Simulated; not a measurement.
Level of theory: DFT PBE, scalar-relativistic, plane waves, PAW. All cells share a 420 eV cutoff and Γ-centred k meshes spaced about 0.3 Å⁻¹ or finer (0.25 for metals, 2π included). No spin polarisation.

Relaxed forms of BaCdCl4:

Cell 1.

Space group I-42m (No. 121). a = 6.942 Å, b = 6.942 Å, c = 8.028 Å, α = 90.00°, β = 90.00°, γ = 90.00°
```
atom  site  symmetry       x       y       z
  Ba    2b      -42m  0.0000  0.0000  0.5000
  Cd    2a      -42m  0.0000  0.0000  0.0000
  Cl    8i       ..m  0.7044  0.2956  0.6841
```

Cell 2.

Space group Cmmm (No. 65). a = 9.439 Å, b = 9.574 Å, c = 4.363 Å, α = 90.00°, β = 90.00°, γ = 90.00°
| atom | site | symmetry | x | y | z |
| --- | --- | --- | --- | --- | --- |
| Ba | 2a | mmm | 0.0000 | 0.0000 | 0.0000 |
| Cd | 2c | mmm | 0.5000 | 0.0000 | 0.5000 |
| Cl | 4h | 2mm | 0.2233 | 0.0000 | 0.5000 |
| Cl | 4i | m2m | 0.5000 | 0.1775 | 0.0000 |

Cell 3.

Space group P4/mmm (No. 123). a = 4.896 Å, b = 4.896 Å, c = 7.140 Å, α = 90.00°, β = 90.00°, γ = 90.00°
| atom | site | symmetry | x | y | z |
| --- | --- | --- | --- | --- | --- |
| Ba | 1d | 4/mmm | 0.5000 | 0.5000 | 0.5000 |
| Cd | 1a | 4/mmm | 0.0000 | 0.0000 | 0.0000 |
| Cl | 4i | 2mm. | 0.5000 | 0.0000 | 0.7733 |

Cell 4.

Space group C2/m (No. 12). a = 12.483 Å, b = 4.093 Å, c = 8.812 Å, α = 90.00°, β = 130.77°, γ = 90.00°
```json
{"atom": "Ba", "site": "2a", "symmetry": "2/m", "x": "0.0000", "y": "0.0000", "z": "0.0000"}
{"atom": "Cd", "site": "2c", "symmetry": "2/m", "x": "0.0000", "y": "0.0000", "z": "0.5000"}
{"atom": "Cl", "site": "4i", "symmetry": "m", "x": "0.9454", "y": "0.5000", "z": "0.6528"}
{"atom": "Cl", "site": "4i", "symmetry": "m", "x": "0.2568", "y": "0.0000", "z": "0.8259"}
```

**Question.** How do gap and energy differ between these forms?

**Answer.** Gaps on the mesh: 3.71 eV for cell 1, 3.34 eV for cell 4, 3.15 eV for cell 2, 1.85 eV for cell 3. Lowest in energy is cell 1; cell 2 lies 39 meV/atom higher, cell 4 lies 54 meV/atom higher and cell 3 lies 117 meV/atom higher. The lowest form also has the widest gap. Counting Cl atoms around Ba and Cd (those within 1.25 times the shortest such distance or 1.15 times the sum of covalent radii; the shortest distance is added where it is long for a bond): cell 1 (I-42m, 32.2 Å³/atom) has Ba 8, Cd 4; cell 2 (Cmmm, 32.9 Å³/atom) has Ba 6, Cd 6; cell 3 (P4/mmm, 28.5 Å³/atom) has Ba 8, Cd 8 from 2.9 Å; cell 4 (C2/m, 28.4 Å³/atom) has Ba 8, Cd 6.

Gaps are read on each cell's k mesh and can be smaller between its points; Kohn–Sham gaps at this level usually fall short of measured ones. With atoms moved at random, cell 4 went lower on a coarse mesh, which no converged run confirmed. With atoms moved at random, cell 1 and cell 2 came back. Cell 3 had no clear such test and can be a saddle point. Some candidate types were left out of the draw beforehand, so a known form may be missing.

Wall times, where recorded: PBE cell relaxation (4 runs, 6 atoms), 39 to 74 s each on one thread; PBE phonon run, 12 min on 3 threads. They ran on Arm Neoverse V2. Launch command of the longest: `dft run input.yaml --threads 3 --pin off --max-ram 7680MiB --backend cpu --events-out ev --progress --plain --runs-dir out`. This isn't a like-for-like benchmark. The hosts were shared, so the times are rough. The program was a development build.
